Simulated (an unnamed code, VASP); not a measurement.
**One calculation of KBr, two programs**

Contents of INCAR:

```
PREC = Accurate ; ENCUT = 600
EDIFF = 1E-6 ; ISMEAR = -1
SIGMA = 0.1 ; LREAL = False
LASPH = True ; NELM = 80
ALGO = Normal ; ISIF = 3
LWAVE = False ; LCHARG = False
GGA = PE ; IVDW = 12
IBRION = 2 ; NSW = 60
EDIFFG = -0.01
```

KPOINTS

```
regular mesh
0
Gamma
  5 5 5
```

POSCAR

```
KBr
1.0
    0.0000000000      3.3276520000      3.3276520000
    3.3276520000      0.0000000000      3.3276520000
    3.3276520000      3.3276520000      0.0000000000
K Br
1 1
Direct
    0.0000000000      0.0000000000      0.0000000000
    0.5000000000      0.5000000000      0.5000000000
```

Input for the unnamed code:

```yaml
crystal:
  lattice:
    - [0.0, 3.327652, 3.327652]
    - [3.327652, 0.0, 3.327652]
    - [3.327652, 3.327652, 0.0]
  atoms:
    - { symbol: K, position: [0.0, 0.0, 0.0] }
    - { symbol: Br, position: [0.5, 0.5, 0.5] }
  symmetry: { tolerance: 0.0003 }
kpoints:
  mp_grid: { grid: [5, 5, 5], shift: [0, 0, 0] }
magnetization:
  spin_polarized: false
scf:
  occupations: { method: fermi_dirac }
hamiltonian:
  pseudopotentials: { kind: paw }
  xc: pbe
  dispersion: d3bj
basis:
  ecutwfc: 420
output:
  forces: true
  stress: true
  eigenvalues: true
relax:
  max_steps: 40
  cell: {}
```

The cell was built by a generator and needn't be a form met in nature.

Alike in both runs: task relaxation of cell and atoms; functional PBE; dispersion D3(BJ); k mesh 5 × 5 × 5; no spin polarisation.

|  | VASP | unnamed code |
| --- | --- | --- |
| version | VASP 6.6.1 | unnamed code |
| potentials or method | VASP PAW PBE potentials, release 64 (K_sv, Br) | PAW plane waves |
| plane-wave cutoff (eV) | 600 | 420 |
| occupations | fermi-dirac, width 0.1 eV | fermi-dirac |
| valence electrons in the cell | 16 | 16 |

The unnamed code gave:

* gap on the k mesh at the Fermi level, each at its own relaxed structure (eV): 4.48
* relaxed volume (Å³/atom): 35.30
* relaxed cell length with the largest relative difference (Å): 4.639
* energy change over the relaxation (meV/atom): -3

Problem. Which values does VASP return?

Solution. gap on the k mesh at the Fermi level, each at its own relaxed structure (eV): 4.47; relaxed volume (Å³/atom): 35.51; relaxed cell length with the largest relative difference (Å): 4.648; energy change over the relaxation (meV/atom): -2.

PBE gaps usually lie below the measured ones, often by a third to a half.
